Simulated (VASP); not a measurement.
# CoO with r2SCAN + rVV10: from relaxation to properties, part 5 of 10

Wanted: the relaxed cell of CoO and its properties. The start is a cell from a database of measured crystal structures.

VASP 6.6.1, plane waves and PAW; the level of theory is named at each step.

So far, gap on the k-mesh (eV): step 5 (magnetic order: antiferromagnetic, q = (1/2, 0, 0)) 0.845.

## Step 7: Relaxing cell and atoms (r2SCAN + rVV10)

This step: r2SCAN with rVV10, spin-polarised from an antiferromagnetic start; plane waves and PAW (Co, O) (VASP 6.6.1).

The start need not lie at this functional's minimum. ISIF = 3 frees volume, shape and positions, and EDIFFG sets the threshold on forces and stress at which the search stops.

The input, INCAR:

```
SYSTEM = CoO
PREC = Accurate
ENCUT = 520
EDIFF = 1E-06
NELM = 100
ISMEAR = 0
SIGMA = 0.05
LREAL = .FALSE.
ALGO = Normal
METAGGA = R2SCAN
LUSE_VDW = .TRUE.
IVDW_NL = 2
BPARAM = 11.95
CPARAM = 0.0093
LASPH = .TRUE.
NBANDS = 23
ISPIN = 2
MAGMOM = 2.59 -2.59 0 0
LMAXMIX = 4
LORBIT = 11
LWAVE = .FALSE.
LCHARG = .FALSE.
KPAR = 4
IBRION = 2
NSW = 60
ISIF = 3
EDIFFG = -0.01
```

The input, POSCAR:

```
CoO
1.0
   -3.0160000000      3.0160000000      4.2144950754
    1.5080000000     -1.5080000000      2.1072475377
    1.5080000000      1.5080000000     -2.1072475377
Co O
2 2
Direct
    0.0000000000      0.0000000000      0.0000000000
    0.5000000000      0.0000000000      0.0000000000
    0.2500000000      0.5000000000      0.0000000000
    0.7500000000      0.5000000000      0.0000000000
```

The input, KPOINTS:

```
Automatic mesh
0
Gamma
10 10 10
0 0 0
```

The projector-augmented-wave data sets are Co and O (PBE family, release 64).

The run is started by

```bash
$ mpirun -np 4 vasp_std
```

The program printed:

```text
[... set-up lines as in an earlier step ...]
 entering main loop
       N       E                     dE             d eps       ncg     rms          rms(c)
Total rVV10 correction in eV:      0.7198899    33.1235526
Total rVV10 correction in eV:      0.7198899    33.1235526
Total rVV10 correction in eV:      0.7198899    33.1235526
Total rVV10 correction in eV:      0.7198899    33.1235526
DAV:   1     0.229467811016E+03    0.22947E+03   -0.14444E+04 26216   0.164E+03
DAV:   2    -0.272450717846E+02   -0.25671E+03   -0.23351E+03 27484   0.359E+02
DAV:   3    -0.529567270660E+02   -0.25712E+02   -0.24683E+02 30788   0.133E+02
DAV:   4    -0.535787930640E+02   -0.62207E+00   -0.61976E+00 29774   0.215E+01
DAV:   5    -0.536021834369E+02   -0.23390E-01   -0.23388E-01 36614   0.376E+00    0.230E+01
Total rVV10 correction in eV:      0.7132741    33.1235538
Total rVV10 correction in eV:      0.7132741    33.1235538
Total rVV10 correction in eV:      0.7132741    33.1235538
Total rVV10 correction in eV:      0.7132741    33.1235538
DAV:   6    -0.433970271899E+02    0.10205E+02   -0.49716E+01 34299   0.120E+02    0.312E+01
Total rVV10 correction in eV:      0.7220715    33.1235535
Total rVV10 correction in eV:      0.7220715    33.1235535
Total rVV10 correction in eV:      0.7220715    33.1235535
Total rVV10 correction in eV:      0.7220715    33.1235535
DAV:   7    -0.413867535317E+02    0.20103E+01   -0.21431E+01 29501   0.838E+01    0.121E+01
Total rVV10 correction in eV:      0.7319985    33.1235537
Total rVV10 correction in eV:      0.7319985    33.1235537
Total rVV10 correction in eV:      0.7319985    33.1235537
Total rVV10 correction in eV:      0.7319985    33.1235537
DAV:   8    -0.415439728638E+02   -0.15722E+00   -0.17743E+00 30978   0.107E+01    0.649E+00
Total rVV10 correction in eV:      0.7432580    33.1235537
Total rVV10 correction in eV:      0.7432580    33.1235537
Total rVV10 correction in eV:      0.7432580    33.1235537
Total rVV10 correction in eV:      0.7432580    33.1235537
DAV:   9    -0.418312743930E+02   -0.28730E+00   -0.21094E+00 41202   0.139E+01    0.317E+00
Total rVV10 correction in eV:      0.7414026    33.1235537
Total rVV10 correction in eV:      0.7414026    33.1235537
Total rVV10 correction in eV:      0.7414026    33.1235537
Total rVV10 correction in eV:      0.7414026    33.1235537
DAV:  10    -0.419427010042E+02   -0.11143E+00   -0.23656E-01 38491   0.641E+00    0.224E+00
Total rVV10 correction in eV:      0.7410013    33.1235537
Total rVV10 correction in eV:      0.7410013    33.1235537
Total rVV10 correction in eV:      0.7410013    33.1235537
Total rVV10 correction in eV:      0.7410013    33.1235537
DAV:  11    -0.420282208405E+02   -0.85520E-01   -0.11577E-01 40059   0.576E+00    0.128E+00
Total rVV10 correction in eV:      0.7430333    33.1235537
Total rVV10 correction in eV:      0.7430333    33.1235537
Total rVV10 correction in eV:      0.7430333    33.1235537
Total rVV10 correction in eV:      0.7430333    33.1235537
DAV:  12    -0.420643691030E+02   -0.36148E-01   -0.28852E-02 39035   0.242E+00    0.801E-01
Total rVV10 correction in eV:      0.7429762    33.1235537
Total rVV10 correction in eV:      0.7429762    33.1235537
Total rVV10 correction in eV:      0.7429762    33.1235537
Total rVV10 correction in eV:      0.7429762    33.1235537
DAV:  13    -0.420732816617E+02   -0.89126E-02   -0.97501E-03 40210   0.120E+00    0.473E-01
Total rVV10 correction in eV:      0.7432814    33.1235537
Total rVV10 correction in eV:      0.7432814    33.1235537
Total rVV10 correction in eV:      0.7432814    33.1235537
Total rVV10 correction in eV:      0.7432814    33.1235537
DAV:  14    -0.420794483874E+02   -0.61667E-02   -0.81159E-03 38371   0.993E-01    0.187E-01
Total rVV10 correction in eV:      0.7435312    33.1235537
Total rVV10 correction in eV:      0.7435312    33.1235537
Total rVV10 correction in eV:      0.7435312    33.1235537
Total rVV10 correction in eV:      0.7435312    33.1235537
DAV:  15    -0.420801564928E+02   -0.70811E-03   -0.10697E-03 38672   0.482E-01    0.705E-02
Total rVV10 correction in eV:      0.7434391    33.1235537
Total rVV10 correction in eV:      0.7434391    33.1235537
Total rVV10 correction in eV:      0.7434391    33.1235537
Total rVV10 correction in eV:      0.7434391    33.1235537
DAV:  16    -0.420802163046E+02   -0.59812E-04   -0.17428E-04 37760   0.194E-01    0.421E-02
Total rVV10 correction in eV:      0.7434103    33.1235537
Total rVV10 correction in eV:      0.7434103    33.1235537
Total rVV10 correction in eV:      0.7434103    33.1235537
Total rVV10 correction in eV:      0.7434103    33.1235537
DAV:  17    -0.420802702052E+02   -0.53901E-04   -0.17930E-04 39374   0.102E-01    0.286E-02
Total rVV10 correction in eV:      0.7434318    33.1235537
Total rVV10 correction in eV:      0.7434318    33.1235537
Total rVV10 correction in eV:      0.7434318    33.1235537
Total rVV10 correction in eV:      0.7434318    33.1235537
DAV:  18    -0.420803379730E+02   -0.67768E-04   -0.37414E-04 37945   0.128E-01    0.258E-02
Total rVV10 correction in eV:      0.7434229    33.1235537
Total rVV10 correction in eV:      0.7434229    33.1235537
Total rVV10 correction in eV:      0.7434229    33.1235537
Total rVV10 correction in eV:      0.7434229    33.1235537
DAV:  19    -0.420803548271E+02   -0.16854E-04   -0.64874E-05 38256   0.607E-02    0.246E-02
Total rVV10 correction in eV:      0.7434126    33.1235537
Total rVV10 correction in eV:      0.7434126    33.1235537
Total rVV10 correction in eV:      0.7434126    33.1235537
Total rVV10 correction in eV:      0.7434126    33.1235537
DAV:  20    -0.420803929952E+02   -0.38168E-04   -0.32293E-04 39175   0.150E-01    0.209E-02
Total rVV10 correction in eV:      0.7434225    33.1235537
Total rVV10 correction in eV:      0.7434225    33.1235537
Total rVV10 correction in eV:      0.7434225    33.1235537
Total rVV10 correction in eV:      0.7434225    33.1235537
DAV:  21    -0.420804409682E+02   -0.47973E-04   -0.19628E-03 38465   0.382E-01    0.101E-02
Total rVV10 correction in eV:      0.7434320    33.1235537
Total rVV10 correction in eV:      0.7434320    33.1235537
Total rVV10 correction in eV:      0.7434320    33.1235537
Total rVV10 correction in eV:      0.7434320    33.1235537
DAV:  22    -0.420804499906E+02   -0.90224E-05   -0.29064E-04 40561   0.136E-01    0.629E-03
Total rVV10 correction in eV:      0.7434360    33.1235537
Total rVV10 correction in eV:      0.7434360    33.1235537
Total rVV10 correction in eV:      0.7434360    33.1235537
Total rVV10 correction in eV:      0.7434360    33.1235537
DAV:  23    -0.420804605908E+02   -0.10600E-04   -0.62079E-06 26741   0.271E-02    0.229E-03
[...]
Total rVV10 correction in eV:      0.7271186    33.1235521
DAV:  11    -0.420876092284E+02   -0.18978E-05   -0.21107E-05 18278   0.310E-02    0.510E-03
Total rVV10 correction in eV:      0.7271207    33.1235521
Total rVV10 correction in eV:      0.7271207    33.1235521
Total rVV10 correction in eV:      0.7271207    33.1235521
Total rVV10 correction in eV:      0.7271207    33.1235521
DAV:  12    -0.420876102753E+02   -0.10469E-05   -0.26258E-05 27372   0.388E-02    0.405E-03
Total rVV10 correction in eV:      0.7271205    33.1235521
Total rVV10 correction in eV:      0.7271205    33.1235521
Total rVV10 correction in eV:      0.7271205    33.1235521
Total rVV10 correction in eV:      0.7271205    33.1235521
DAV:  13    -0.420876106841E+02   -0.40882E-06   -0.37060E-05 24092   0.503E-02    0.222E-03
Total rVV10 correction in eV:      0.7271172    33.1235521
Total rVV10 correction in eV:      0.7271172    33.1235521
Total rVV10 correction in eV:      0.7271172    33.1235521
Total rVV10 correction in eV:      0.7271172    33.1235521
DAV:  14    -0.420876117116E+02   -0.10275E-05   -0.63799E-06 24809   0.205E-02    0.122E-03
Total rVV10 correction in eV:      0.7271162    33.1235521
Total rVV10 correction in eV:      0.7271162    33.1235521
Total rVV10 correction in eV:      0.7271162    33.1235521
Total rVV10 correction in eV:      0.7271162    33.1235521
DAV:  15    -0.420876128253E+02   -0.11137E-05   -0.49688E-07 13295   0.833E-03    0.750E-04
Total rVV10 correction in eV:      0.7271159    33.1235521
Total rVV10 correction in eV:      0.7271159    33.1235521
Total rVV10 correction in eV:      0.7271159    33.1235521
Total rVV10 correction in eV:      0.7271159    33.1235521
DAV:  16    -0.420876130813E+02   -0.25595E-06   -0.20083E-07 13161   0.367E-03
Total rVV10 correction in eV:      0.7271152    33.1235521
Total rVV10 correction in eV:      0.7271152    33.1235521
Total rVV10 correction in eV:      0.7271152    33.1235521
Total rVV10 correction in eV:      0.7271152    33.1235521
Total rVV10 correction in eV:      0.7271155    33.1235521
Total rVV10 correction in eV:      0.7271155    33.1235521
Total rVV10 correction in eV:      0.7271155    33.1235521
Total rVV10 correction in eV:      0.7271155    33.1235521
   2 F= -.42087613E+02 E0= -.42087613E+02  d E =-.715145E-02  mag=     0.0000
[...]
3 F= -.42093216E+02 E0= -.42093216E+02  d E =-.127539E-01  mag=     0.0000
[...]
4 F= -.42093974E+02 E0= -.42093974E+02  d E =-.758576E-03  mag=     0.0000
 trial-energy change:   -0.000759  1 .order   -0.000759   -0.000980   -0.000538
 step:   2.0406(harm=  2.0406)  dis= 0.00000  next Energy=   -42.094301 (dE=-0.109E-02)
 bond charge predicted
       N       E                     dE             d eps       ncg     rms          rms(c)
Total rVV10 correction in eV:      0.7336554    33.1235526
Total rVV10 correction in eV:      0.7336554    33.1235526
Total rVV10 correction in eV:      0.7336554    33.1235526
Total rVV10 correction in eV:      0.7336554    33.1235526
DAV:   1    -0.420964671791E+02   -0.24938E-02   -0.14791E-01 26980   0.290E+00    0.358E-01
Total rVV10 correction in eV:      0.7337206    33.1235526
Total rVV10 correction in eV:      0.7337206    33.1235526
Total rVV10 correction in eV:      0.7337206    33.1235526
Total rVV10 correction in eV:      0.7337206    33.1235526
DAV:   2    -0.420947119695E+02    0.17552E-02   -0.34340E-03 34734   0.762E-01    0.218E-01
Total rVV10 correction in eV:      0.7337369    33.1235526
Total rVV10 correction in eV:      0.7337369    33.1235526
Total rVV10 correction in eV:      0.7337369    33.1235526
Total rVV10 correction in eV:      0.7337369    33.1235526
DAV:   3    -0.420941584377E+02    0.55353E-03   -0.15127E-03 37368   0.426E-01    0.121E-01
Total rVV10 correction in eV:      0.7337295    33.1235526
Total rVV10 correction in eV:      0.7337295    33.1235526
Total rVV10 correction in eV:      0.7337295    33.1235526
Total rVV10 correction in eV:      0.7337295    33.1235526
DAV:   4    -0.420942747332E+02   -0.11630E-03   -0.29056E-04 36034   0.135E-01    0.409E-02
Total rVV10 correction in eV:      0.7337233    33.1235526
Total rVV10 correction in eV:      0.7337233    33.1235526
Total rVV10 correction in eV:      0.7337233    33.1235526
Total rVV10 correction in eV:      0.7337233    33.1235526
DAV:   5    -0.420942823068E+02   -0.75736E-05   -0.52404E-05 39264   0.914E-02    0.300E-02
Total rVV10 correction in eV:      0.7337205    33.1235526
Total rVV10 correction in eV:      0.7337205    33.1235526
Total rVV10 correction in eV:      0.7337205    33.1235526
Total rVV10 correction in eV:      0.7337205    33.1235526
DAV:   6    -0.420942886246E+02   -0.63178E-05   -0.74101E-05 39342   0.102E-01    0.192E-02
Total rVV10 correction in eV:      0.7337213    33.1235526
Total rVV10 correction in eV:      0.7337213    33.1235526
Total rVV10 correction in eV:      0.7337213    33.1235526
Total rVV10 correction in eV:      0.7337213    33.1235526
DAV:   7    -0.420942977078E+02   -0.90832E-05   -0.72766E-05 39814   0.892E-02    0.102E-02
Total rVV10 correction in eV:      0.7337233    33.1235526
Total rVV10 correction in eV:      0.7337233    33.1235526
Total rVV10 correction in eV:      0.7337233    33.1235526
Total rVV10 correction in eV:      0.7337233    33.1235526
DAV:   8    -0.420943032529E+02   -0.55451E-05   -0.12591E-05 29874   0.259E-02    0.737E-03
Total rVV10 correction in eV:      0.7337224    33.1235526
Total rVV10 correction in eV:      0.7337224    33.1235526
Total rVV10 correction in eV:      0.7337224    33.1235526
Total rVV10 correction in eV:      0.7337224    33.1235526
DAV:   9    -0.420943065467E+02   -0.32938E-05   -0.36570E-05 18822   0.459E-02    0.557E-03
Total rVV10 correction in eV:      0.7337216    33.1235526
Total rVV10 correction in eV:      0.7337216    33.1235526
Total rVV10 correction in eV:      0.7337216    33.1235526
Total rVV10 correction in eV:      0.7337216    33.1235526
DAV:  10    -0.420943089981E+02   -0.24514E-05   -0.28647E-05 29902   0.422E-02    0.436E-03
Total rVV10 correction in eV:      0.7337221    33.1235526
Total rVV10 correction in eV:      0.7337221    33.1235526
Total rVV10 correction in eV:      0.7337221    33.1235526
Total rVV10 correction in eV:      0.7337221    33.1235526
DAV:  11    -0.420943106338E+02   -0.16357E-05   -0.16577E-05 18860   0.317E-02    0.354E-03
Total rVV10 correction in eV:      0.7337222    33.1235526
Total rVV10 correction in eV:      0.7337222    33.1235526
Total rVV10 correction in eV:      0.7337222    33.1235526
Total rVV10 correction in eV:      0.7337222    33.1235526
DAV:  12    -0.420943101219E+02    0.51186E-06   -0.55487E-05 30086   0.610E-02    0.125E-03
Total rVV10 correction in eV:      0.7337215    33.1235526
Total rVV10 correction in eV:      0.7337215    33.1235526
Total rVV10 correction in eV:      0.7337215    33.1235526
Total rVV10 correction in eV:      0.7337215    33.1235526
DAV:  13    -0.420943117917E+02   -0.16698E-05   -0.27112E-06 20288   0.139E-02    0.620E-04
Total rVV10 correction in eV:      0.7337212    33.1235526
Total rVV10 correction in eV:      0.7337212    33.1235526
Total rVV10 correction in eV:      0.7337212    33.1235526
Total rVV10 correction in eV:      0.7337212    33.1235526
DAV:  14    -0.420943123488E+02   -0.55716E-06   -0.11074E-07 13266   0.319E-03
Total rVV10 correction in eV:      0.7337211    33.1235526
Total rVV10 correction in eV:      0.7337211    33.1235526
Total rVV10 correction in eV:      0.7337211    33.1235526
Total rVV10 correction in eV:      0.7337211    33.1235526
Total rVV10 correction in eV:      0.7337212    33.1235526
Total rVV10 correction in eV:      0.7337212    33.1235526
Total rVV10 correction in eV:      0.7337212    33.1235526
Total rVV10 correction in eV:      0.7337212    33.1235526
   5 F= -.42094312E+02 E0= -.42094312E+02  d E =-.109678E-02  mag=    -0.0000
 curvature:  -1.05 expect dE=-0.205E-04 dE for cont linesearch -0.534E-06
 trial: gam=-0.01266 g(F)=  0.231E-56 g(S)=  0.196E-04 ort = 0.236E-04 (trialstep = 0.115E+01)
 search vector abs. value=  0.192E-04
 reached required accuracy - stopping structural energy minimisation
```

Run time: 18 min. Hardware: 4 MPI ranks of Intel Xeon 6975P-C (Granite Rapids), shared host; peak memory 2.3 GiB.

Parts of OUTCAR (step 7):

```text
   NELECT =      30.0000    total number of electrons

 E-fermi :   8.3422

 spin component 1
 k-point     1 :       0.0000    0.0000    0.0000
  band No.  band energies     occupation
    ...
     11       5.4205      1.00000
     12       6.1742      1.00000
     13       6.1778      1.00000
     14       7.1899      1.00000
     15       7.1950      1.00000
     16       9.1656      0.00000
     17      10.1081      0.00000
     18      11.0395      0.00000
     19      11.0411      0.00000
     20      13.9524      0.00000
    ...

 k-point     2 :       0.1000    0.0000    0.0000
  band No.  band energies     occupation
    ...
     11       5.4297      1.00000
     12       6.3269      1.00000
     13       6.3306      1.00000
     14       7.1782      1.00000
     15       7.1833      1.00000
     16       9.1439      0.00000
     17      10.2973      0.00000
     18      11.0125      0.00000
     19      11.0139      0.00000
     20      13.9552      0.00000
    ...

  Total       -0.0100436      0.0236365      0.0174715      0.0000000     -0.0205217     -0.0000000
  in kB       -0.4294223      1.0105971      0.7470054      0.0000000     -0.8774185     -0.0000000
  external PRESSURE =       0.4427267 kB  Pullay stress =       0.0000000 kB

 POSITION                                       TOTAL-FORCE (eV/Angst)
 -----------------------------------------------------------------------------------
      0.00000      0.00000      0.00000        -0.000000     -0.000000      0.000000
     -1.49362      1.48558      2.10624         0.000000      0.000000     -0.000000
      0.00000     -0.00244      2.10755        -0.000000      0.000000      0.000000
     -1.49362      1.48314      4.21379        -0.000000     -0.000000      0.000000
 -----------------------------------------------------------------------------------
    total drift:                                0.000000      0.000000     -0.000000

  FREE ENERGIE OF THE ION-ELECTRON SYSTEM (eV)
  ---------------------------------------------------
  free  energy   TOTEN  =       -42.0943123488 eV

  energy  without entropy=      -42.0943123488  energy(sigma->0) =      -42.09431235

 reached required accuracy - stopping structural energy minimisation

 magnetization (x)
# of ion       s       p       d       tot
------------------------------------------
    1        0.008   0.004   2.567   2.579
    2       -0.008  -0.004  -2.567  -2.579
    3        0.000   0.000   0.000   0.000
    4        0.000   0.000   0.000   0.000
--------------------------------------------------
tot          0.000   0.000   0.000   0.000

[... 7 parts as in an earlier step ...]

[... 10 further parts left out ...]
```

CONTCAR:

```
CoO
   1.00000000000000
    -2.9872457831443362    2.9711562215774379    4.2124756319084256
     1.4936228915721681   -1.4904548152297385    2.1088651025279215
     1.4936228915721681    1.4904548152297385   -2.1088651025279215
  Co              O
     2     2
Direct
     0.0000000000000000    0.0000000000000000    0.0000000000000000
     0.5000000000000000    0.0000000000000000    0.0000000000000000
     0.2500000000000000    0.5000000000000000    0.0000000000000000
     0.7500000000000000    0.5000000000000000    0.0000000000000000
```

The magnetic order is the lowest of the few collinear ones that converged above; longer or canted patterns were not tried. The cell is doubled for it, so bands and modes from the zone boundary of the chemical cell fold onto Γ and the labels are those of the larger cell. The run keeps the 4 symmetry operations of its start, so it cannot find a distortion of lower symmetry.

Step by step:

```csv
step,energy less that of the first step (eV),largest force (eV/Å),pressure (GPa),volume (Å³)
1,0.0000,0.0000,-4.38,38.34
2,-0.0072,0.0000,3.33,36.90
3,-0.0128,0.0000,0.14,37.46
4,-0.0135,0.0000,0.09,37.47
5,-0.0139,0.0000,0.04,37.47
```

| cell as run | before | after | change |
| --- | --- | --- | --- |
| a (Å) | 5.996 | 5.958 | -0.6 % |
| b (Å) | 2.998 | 2.983 | -0.5 % |
| c (Å) | 2.998 | 2.983 | -0.5 % |
| α (°) | 119.60 | 119.91 | +0.3 % |
| β (°) | 119.60 | 120.11 | +0.4 % |
| γ (°) | 90.69 | 90.02 | -0.7 % |
| volume (Å³/atom) | 9.58 | 9.37 | -2.3 % |

The relaxed structure:

```
Co O
1.0
    -2.98725    2.97116    4.21248
     1.49362   -1.49045    2.10887
     1.49362    1.49045   -2.10887
Co O
2 2
Direct
  0.00000 0.00000 0.00000
  0.50000 0.00000 0.00000
  0.25000 0.50000 0.00000
  0.75000 0.50000 0.00000
```

This step gave:

```yaml
free_energy_toten: -42.09 eV
fermi_energy: 8.342 eV
pressure: 0.04427 GPa
valence_top_at_k: 0, 0.5, 0
least_direct_gap_at_k: 0, 0.4, 0
scf_cycles_over_all_ionic_steps: 78
gap_on_the_k_mesh: 0.8193 eV
least_direct_gap_on_the_k_mesh: 1.380 eV
```

It ends with forces that vanish by symmetry and a pressure of 0.04 GPa.

(Continued in part 6 of 10.)

[Lines on the potential files, build, host, timing and source positions are cut from VASP's logs without a mark.]

[Logs are printed without paths, hosts, clocks, repeated set-up lines and the standing remarks that a program may print on its own settings, such as how far it seeks lower states.]

[Hosts, paths, dates, database ids (printed as entryN), source tags and the programs' standing remarks are cut or masked in the printed files.]

[A measured line is paired with the nearest computed mode of its activity, which favours agreement.]

[In band tables of VASP the shares of atoms and orbitals are scaled to a sum of 1 inside the atoms' spheres.]
